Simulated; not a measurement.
Method: DFT PBE, scalar-relativistic, plane waves, PAW. Settings: cutoff 420 eV, Γ-centred meshes spaced at most about 0.3 Å⁻¹, and about 0.25 Å⁻¹ or finer for metals (2π included), Gaussian smearing. No spin polarisation.

Temperature and zero-point effects are left out.

Two forms of In2P were relaxed alike.

A.

```xyz
3
Lattice="0.0000 3.5834 4.0264 3.0137 0.0000 4.0264 3.0137 3.5834 0.0000" Properties=species:S:1:pos:R:3 pbc="T T T"
In    3.0137    1.7917    2.0132
In    0.0000    1.7917    2.0132
P     3.0137    3.5834    4.0264
```

B.

```xyz
9
Lattice="7.0768 0.0000 0.0000 -3.5384 6.1287 0.0000 0.0000 0.0000 6.9629" Properties=species:S:1:pos:R:3 pbc="T T T"
In    1.6154    1.6183    2.1900
In    4.8676    0.5898    4.5110
In    4.1322    3.9206    6.8320
In    0.5938    2.2081    4.7729
In   -1.9230    4.5104    2.4519
In    1.3292    5.5388    0.1310
P     3.6618    0.0000    2.3210
P    -1.8309    3.1712    4.6419
P     1.7075    2.9574    0.0000
```

Task: Which would you expect to be lower, and how large is the difference?

Result: B is lower, by 143 meV/atom. A has space group Fmmm (No. 69), 29.0 Å³/atom and no gap on its mesh; B has space group P3_121 (No. 152), 33.6 Å³/atom and no gap. Counting P atoms around In (those within 1.25 times the shortest such distance or 1.15 times the sum of covalent radii), A and B both have In 2. The lower one is the more open, so pressure narrows the difference. Even the lower one lies +0.20 eV/atom against the reference forms of the elements (uncorrected), so neither is stable at this level. Both come from invented guesses.

In Fmmm, P3_121 an odd number of electrons in the primitive cell allows no gap without spin; a larger cell or a magnetic state could open one. Cells relaxed within their symmetry can be saddle points.
